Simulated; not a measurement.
Computed with an electronic-structure code, DFT PBE, scalar-relativistic, plane waves, PAW. All cells share a 420 eV cutoff and Γ-centred k meshes spaced at most about 0.3 Å⁻¹ (about 0.25 or finer for metals, 2π included). Spin is collinear in cells that carry moments; the others ran without spin or lost their moments.

These are static total energies at zero pressure.

Question: Order these relaxed structures of TiW2C3 by energy, lowest first, with the energy over the lowest of them.
1.
(no moments)
```
CELL_PARAMETERS angstrom
2.54932 1.47185 2.81003
-2.54932 1.47185 2.81003
0.00000 -2.94371 2.81003
ATOMIC_POSITIONS crystal
Ti 0.50000 0.50000 0.50000
W 0.83208 0.83208 0.83208
W 0.16792 0.16792 0.16792
C 0.32776 0.67224 0.00000
C 0.67224 0.00000 0.32776
C 0.00000 0.32776 0.67224
```

2.
(parallel moments up to 0.3 μB)
```
CELL_PARAMETERS angstrom
2.94785 0.00000 0.00000
-1.47393 2.55292 0.00000
0.00000 0.00000 8.44768
ATOMIC_POSITIONS crystal
Ti 0.00000 0.00000 0.00000
W 0.00000 0.00000 0.66881
W 0.00000 0.00000 0.33119
C 0.66667 0.33333 0.82815
C 0.66667 0.33333 0.17185
C 0.66667 0.33333 0.50000
```

Answer: 2 (0 meV/atom), 1 (59 meV/atom). Forms: cell 2 P-6m2; cell 1 R32. Counting C atoms around Ti and W (those within 1.25 times the shortest such distance or 1.15 times the sum of covalent radii): cell 2 has Ti 6, W 6; cell 1 has Ti 6, W 6. Both come from invented guesses. The lowest form computed isn't among them: it has Ti and W ordered on rock salt sites, space group P-3m1 (No. 164), 10.4 Å³/atom and lies 33 meV/atom below the best shown.

These runs have no spin–orbit coupling, which can matter for W. Another magnetic order may lie lower. Cells relaxed within their symmetry can be saddle points. Some structure types and database cells were kept out of the candidates from the start, so a known form may be missing.
